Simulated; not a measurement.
**AgAu: can entropy hold this alloy together?**

Method: DFT PBE, scalar-relativistic, plane waves, PAW.

Settings: cutoff 420 eV, Γ-centred mesh 6×6×5 on the computed 20-atom cell, Gaussian smearing of 0.10 eV; no spin polarisation.

Cells of 20 atoms on a fcc lattice, 10 Ag, 10 Au, each occupation relaxed without symmetry on a coarser mesh and computed once more. α is the first-shell Warren–Cowley parameter of unlike pairs (negative: unlike neighbours in excess, 0: random). ΔH counts from the elements in their standard crystals.

```tsv
cell	α	ΔH (meV/atom)	V (Å³/atom)	rms shift from sites (Å)
1	0.00	-47	17.88	0.02
2	-0.23	-57	17.84	0.01
3	0.07	-45	17.87	0.03
```

Question: Weigh the mixing energy against the ideal entropy.

Answer: Ideal mixing gives S = −k_B Σ x ln x = 0.693 k_B per atom (5.8 J/(mol K)), worth 60 meV/atom at 1000 K. The cell nearest to random, 1, has ΔH = -47 meV/atom. It is already below the pure elements, so the rivals are ordered compounds, not the elements: strong attraction usually means ordering on cooling. ΔH includes the cost of putting the elements on this lattice where they prefer another, and what the coarser relaxation leaves, which can only raise it; vibrational entropy is left out.

Question: Does the alloy prefer like or unlike neighbours?

Answer: Across α from -0.23 to 0.07 the energy spans 12 meV/atom, a slope of 41 meV/atom per unit of α. Lower α is lower in energy: unlike neighbours are favoured, a tendency to order, which fits the negative ΔH. With 3 cells this is a hint: farther shells and local relaxation also differ between them.

The final mesh leaves forces up to 0.03 eV/Å and stresses up to 0.5 GPa.

Spin–orbit coupling is left out, which can shift energies with elements as heavy as these.

Cost: 6 runs of about 31 core-minutes in all (earlier runs that led there not counted), on Intel Xeon 6975P-C (Granite Rapids) (shared hosts).